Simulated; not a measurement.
# La started on an Al site in wurtzite AlN, 96 atoms, charge +1

All numbers come from an electronic-structure code (PAW, plane waves, no spin–orbit coupling) at the single k point (¼, ¼, ¼) without its symmetry partners. The atoms were relaxed with PBEsol in a fixed cell; other functionals are single points on those atoms unless said otherwise. The valence top and gap of the host come from its small cell on a dense mesh, with the band extrema sought between the mesh points, lined up by the mean potential, PBEsol gap 4.09 eV, HSE06 (atoms relaxed with HSE06) gap 5.54 eV. The charge correction uses an assumed dielectric constant of 8.5.

Relaxed structure:

```
Al N La
1.0
     9.34145    0.00000    0.00000
     0.00000   10.78657    0.00000
     0.00000    0.00000    9.96706
Al N La
47 48 1
Direct
  0.16443 0.08151 0.24702
  0.16567 0.08309 0.74785
  0.99832 0.33368 0.24739
  0.00050 0.33303 0.74796
  0.50004 0.08281 0.24781
  0.50121 0.08414 0.74737
  0.32369 0.32814 0.23209
  0.33092 0.33174 0.76077
  0.16692 0.58403 0.24774
  0.16862 0.58451 0.74776
  0.00023 0.83297 0.24716
  0.00072 0.83301 0.74871
  0.83435 0.08255 0.24782
  0.83461 0.08344 0.74824
  0.67199 0.33091 0.24140
  0.67146 0.33235 0.75869
  0.50151 0.59100 0.24051
  0.50234 0.58874 0.75956
  0.33269 0.83554 0.24773
  0.33455 0.83503 0.74831
  0.83450 0.58423 0.24837
  0.83449 0.58440 0.74834
  0.66855 0.83544 0.24836
  0.66783 0.83544 0.74824
  0.99848 0.16589 0.49744
  0.00022 0.16722 0.99759
  0.32448 0.15494 0.49828
  0.33312 0.16227 0.99743
  0.15389 0.41670 0.49931
  0.16327 0.41902 0.99754
  0.00121 0.66586 0.49822
  0.00084 0.66719 0.99828
  0.67216 0.16196 0.49825
  0.66777 0.16418 0.99912
  0.50115 0.41779 0.99894
  0.33240 0.67609 0.49853
  0.33173 0.66954 0.99947
  0.16317 0.91447 0.49895
  0.16634 0.91671 0.99727
  0.83527 0.41742 0.49954
  0.83601 0.41845 0.99881
  0.67165 0.67558 0.49878
  0.67065 0.66982 0.99927
  0.50121 0.91850 0.49756
  0.50092 0.91691 0.99813
  0.83703 0.91672 0.49873
  0.83477 0.91721 0.99763
  0.99984 0.16763 0.18848
  0.00048 0.16735 0.68795
  0.33243 0.16087 0.18565
  0.33353 0.16890 0.68857
  0.16158 0.41927 0.18579
  0.17009 0.41642 0.68895
  0.00087 0.66665 0.18933
  0.00169 0.66634 0.68835
  0.66681 0.16389 0.18847
  0.66769 0.16860 0.68934
  0.49760 0.41675 0.19827
  0.50216 0.41859 0.72348
  0.33082 0.66923 0.18879
  0.33642 0.66706 0.68930
  0.16578 0.91627 0.18749
  0.16706 0.91657 0.68916
  0.83484 0.41902 0.18756
  0.83345 0.41718 0.69023
  0.67126 0.66953 0.18808
  0.66734 0.66785 0.68993
  0.50069 0.91649 0.18932
  0.50086 0.91796 0.68808
  0.83494 0.91706 0.18799
  0.83513 0.91710 0.68919
  0.15975 0.07742 0.43778
  0.16577 0.08309 0.93746
  0.99583 0.33222 0.43819
  0.00020 0.33361 0.93733
  0.49916 0.08673 0.43967
  0.50085 0.08331 0.93746
  0.28953 0.31055 0.41990
  0.33124 0.33208 0.94936
  0.17093 0.58195 0.44011
  0.16766 0.58442 0.93770
  0.00009 0.83026 0.43829
  0.00048 0.83299 0.93872
  0.83596 0.08036 0.43830
  0.83447 0.08353 0.93833
  0.68857 0.32267 0.42982
  0.66962 0.33221 0.94825
  0.50315 0.61173 0.42916
  0.50106 0.58735 0.94903
  0.33174 0.83954 0.43862
  0.33387 0.83479 0.93848
  0.83321 0.58366 0.44017
  0.83450 0.58415 0.93837
  0.66996 0.83980 0.43899
  0.66772 0.83504 0.93839
  0.48160 0.41282 0.49296
```

Chemical potentials μ are those of reference phases of the elements at zero temperature by the same functional (the usual solids, diamond for C, grey Sn, and the molecules H2, N2, O2, F2, Cl2, Br2 and S8).

| functional | E(defect) − E(host) − Σ nμ + q·E_VBM (eV) | monopole (eV) | alignment (eV) | formation energy at E_F = VBM (eV) | moment (μB) | wall time, shared host |
| --- | --- | --- | --- | --- | --- | --- |
| PBEsol | 2.36 | 0.24 | 0.18 | 2.78 | 1.0 | 8.4 s on NVIDIA GB200 (relaxation) |
| HSE06 (atoms relaxed with HSE06) | 2.01 | 0.24 | 0.19 | 2.44 | 1.0 | 48 s on NVIDIA GB200 (relaxation) |

HSE06 (atoms relaxed with HSE06) one-electron levels near the gap (the ten most localised at most), from the host's valence top, not corrected for the charge's images:

| level (eV) | spin | filling | atoms sharing it | element of the atom with most weight |
| --- | --- | --- | --- | --- |
| -0.29 | down | 1.00 | 51.2 | spread |
| -0.14 | up | 1.00 | 49.2 | spread |
| -0.13 | down | 1.00 | 49.2 | spread |
| -0.04 | up | 1.00 | 7.5 | N |
| 0.01 | down | 1.00 | 7.6 | N |
| 0.05 | up | 1.00 | 8.3 | N |
| 0.09 | down | 1.00 | 7.2 | N |
| 0.18 | down | 1.00 | 5.5 | N |
| 0.18 | up | 1.00 | 6.6 | N |
| 1.70 | down | 0.00 | 3.1 | N |

PBEsol tends to spread a hole over several anions where a hybrid would trap it on one, and single points on PBEsol atoms lack that distortion.

All elements are taken at their own reference at once; growth conditions shift these energies, within the limits that competing phases set.

One k point and a cell of this size can leave errors of several tenths of an eV in such numbers.
